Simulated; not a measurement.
Input

```yaml
crystal:
  lattice:
    - [-3.0593983324, 2.6872972353, 1.3678828224]
    - [2.6872972353, -3.0593983324, 1.3678828224]
    - [2.7421834379, 2.7421834379, -2.0493866632]
  atoms:
    - { symbol: Ga, position: [0.9916734366, 0.0083265634, 0.0] }
    - { symbol: Ga, position: [0.7583265634, 0.2416734366, 0.5] }
hamiltonian:
  xc: lda
  pseudopotentials:
    kind: paw
    paw:
      Ga: "pseudopotentials/Ga.paw"
basis:
  ecutwfc: 420
  fft_grid_basis: typed
kpoints:
  mp_grid: { grid: [17, 17, 11], shift: [0, 0, 0] }
magnetization:
  spin_polarized: false
scf:
  occupations: { method: fermi_dirac, width: 0.1 }
  lower_state_search: "off"
output:
  stress: true
```

Output

```
Warning: the record states the generating functional pbe (its physics header spells it `PBE`), which answers neither for hamiltonian.xc's functional nor for the lda family's — results may be inconsistent (PPs are generated against a specific XC)
Engine: dft, aarch64-unknown-linux-gnu
Pseudopotentials: kind: paw
Pseudopotential: Ga, paw, valence charge 13, recommended cutoff 420 eV (normal) 
Functional definition: SPW92
  exchange = slater_x
  correlation = pw_c
Crystal: 2 atoms, lattice volume = 38.729 Å³
Basis set: ecut = 420 eV, 775 PW (Γ)
Bands: 17, of which v1, the nominal top of the filled ones, is band 13 counted from 1 (12 counted from 0)
Symmetry: 4 space group operations
Space group: C2/c (ITA 15), of the structure as read, at distance tolerance 3.4e-5 Å
k-points: 846 of 3179
Non-local potential: Ga, projectors of the file, l = 0: 2, l = 1: 2, l = 2: 3, l = 3: 1
PAW form: soft (Blöchl's): semilocal exchange-correlation on the pseudo side does not see the compensation charge
PAW frozen core: Ga, regenerated for the run's functional, and the local potential with it (the file was generated under x = pbe(κ = 0.804, μ = 0.2195149727645171), c = pbe(β = 0.06672455060314922))
PAW one-centre angular grid: Ga, 590 points (default); XC on 64 Gauss nodes
Initial density: superposition of atomic densities (neutral atoms: chi_scale 0, normalization atom), corrected by the library's trained network
Initial wavefunctions: pseudopotential atomic-orbital guess
Functional: x = slater, c = lda
SCF iter   1: F=—  HF=-7413.846672 eV  |F-HF|=—  |Δ(HF+E_count)|=         —  Δρ=5.93e-3  dr2=5.04e-3  ethr=1.77e-3  ⟨swp⟩=5.1  Hψ=66242  notcnv=0
SCF iter   2: F=—  HF=-7413.844818 eV  |F-HF|=—  |Δ(HF+E_count)|=   1.85e-3  Δρ=2.98e-3  dr2=1.78e-3  ethr=1.94e-5  ⟨swp⟩=2.8  Hψ=30912  notcnv=0
SCF iter   3: F=—  HF=-7413.844480 eV  |F-HF|=—  |Δ(HF+E_count)|=   3.38e-4  Δρ=1.16e-3  dr2=2.65e-4  ethr=6.85e-6  ⟨swp⟩=2.0  Hψ=25411  notcnv=0
SCF iter   4: F=—  HF=-7413.844352 eV  |F-HF|=—  |Δ(HF+E_count)|=   1.28e-4  Δρ=3.10e-4  dr2=3.20e-5  ethr=1.02e-6  ⟨swp⟩=2.0  Hψ=22833  notcnv=0
SCF iter   5: F=—  HF=-7413.844343 eV  |F-HF|=—  |Δ(HF+E_count)|=   8.82e-6  Δρ=1.43e-4  dr2=3.08e-6  ethr=1.23e-7  ⟨swp⟩=2.0  Hψ=25408  notcnv=0
SCF iter   6: F=—  HF=-7413.844342 eV  |F-HF|=—  |Δ(HF+E_count)|=   1.11e-6  Δρ=4.07e-5  dr2=3.19e-7  ethr=1.19e-8  ⟨swp⟩=2.0  Hψ=22837  notcnv=0
SCF iter   7: F=-7413.844342 eV  HF=-7413.844342 eV  |F-HF|=2.50e-8  |Δ(HF+E_count)|=   5.78e-8  Δρ=8.59e-6  dr2=2.10e-8  ethr=3.85e-10  ⟨swp⟩=4.0  Hψ=50483  notcnv=0
SCF 1 converged in 7 iterations: F = -7413.844342 eV  dr2 = 2.10e-8
SCF converged after 7 iterations
Free energy (F): -7413.844342 eV
Harris-Foulkes:  -7413.844342 eV  (|F-HF|=2.50e-8)
Internal energy: -7413.819013 eV  (E = F + TS)
E sigma→0 (E₀):  -7413.831677 eV
Entropy (-TS):   -0.025330 eV (-12.665 meV/atom)
Fermi energy:    8.949950 eV
--- Per-component energies (eV) ---
  E_band       = -92.088064
  E_kinetic    = 230.176722
  E_local      = -3659.092790  (includes V_loc(G=0)·N_el)
  E_nonlocal   = 848.020513
  E_hartree    = 1711.446904
  E_xc         = -138.087848
  E_vxc        = -117.437263  (∫ρ·V_xc dr)
  E_paw        = -3819.070556  (= ΣΔE_a)
  E_vpaw       = -816.657292  (= ΣTr[D̂ρ^β])
  E_aug_tail   = -0.000252  (compensation charges beyond the density's cutoff)
  E_ewald      = -2590.668666
  E_core_change = 3.456960  (= ΣΔE_core)
  E_smearing   = -0.025330  (= −TS)
  E_closure    = -0.000000  (closes the sum)
  Σ components = -7413.844342   (vs F -7413.844342, Δ=0.00e0)
--- Stress (GPa, compression-positive) ---
       -5.705590       0.234476      -0.152426
        0.234476      -5.705590      -0.152426
       -0.152426      -0.152426      -5.132707
  P = ⅓ Tr σ = -5.5146 GPa (-55.146 kbar)
```

Run time: the run behind this (2 atoms in its input) took 12 s of wall time on 2 threads of Arm Neoverse V2. The host was shared, and the program was a development build.
